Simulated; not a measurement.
A free-standing Janus 2H monolayer of SnSSe, relaxed with r2SCAN: 3 runs in a plane-wave code, each a calculation of independent-particle optics. The sheet's in-plane cell has a = 3.673 Å, b = 3.673 Å (γ = 120.0°), and its outermost atoms lie 3.30 Å apart along the normal. Sn has 3 S at 2.64 Å and 3 Se at 2.74 Å; S has 3 Sn at 2.64 Å; Se has 3 Sn at 2.74 Å. (Calculated; spin-unpolarised; the phase may be known or hypothetical.)

```xyz
3
Lattice="3.6726 0.0000 0.0000 -1.8363 3.1806 0.0000 0.0000 0.0000 30.3293" Properties=species:S:1:pos:R:3 pbc="T T F"
Sn    0.0000    2.1204    9.0512
S     1.8363    1.0602   10.6263
Se    1.8363    1.0602    7.3226
```
Two periodic directions, a and b.

On meshes this coarse, single peaks can be features of the mesh. No local fields, no excitons; the zone sum runs over the cells of the mesh, and ε∞ includes the bands left out of the spectrum. Up to four peaks are listed, those above 15 % of the tallest and inside the complete range; the four can differ from row to row.

```tsv
functional	k mesh	broadening (eV)	scissors (eV)	range (eV)	direct gap on the mesh before scissors (eV)	ε∞ xx	ε∞ yy	ε∞ zz	complete up to (eV)	tallest peaks of mean ε₂ (eV)
PBE	6×6×1	0.1	0.00	0–12	0.62	3.25	3.25	2.59	12.0	3.25 5.15 5.50 6.25
r2SCAN	6×6×1	0.1	0.00	0–12	0.95	2.79	2.79	2.40	12.0	3.60 5.60 6.05 6.70
PBE	6×6×1	0.1	0.65 (to HSE06)	0–12	0.62	2.84	2.84	2.39	12.0	3.90 5.80 6.15 6.90
```

A sheet's ε refers to the whole height of the cell: ε − 1 falls as one over that height, zz lacks the depolarisation, and means are over the plane.

The fundamental gap is indirect (0.22 eV with PBE on 6×6×1); the table holds the direct one.

Spin-orbit coupling is left out, which matters wherever the heavy atoms make up the band edges.

Timing: 3 timed runs behind this (inputs of 3 atoms) took 22 to 43 s of wall time each, on 2 threads of AMD EPYC 7R13 (Zen 3). Launch command: `dft run input.yaml --threads 2 --pin off --max-ram 20275MiB --backend cpu --events-out ev --progress --plain --runs-dir out`. The hosts were shared, and the program was a development build.
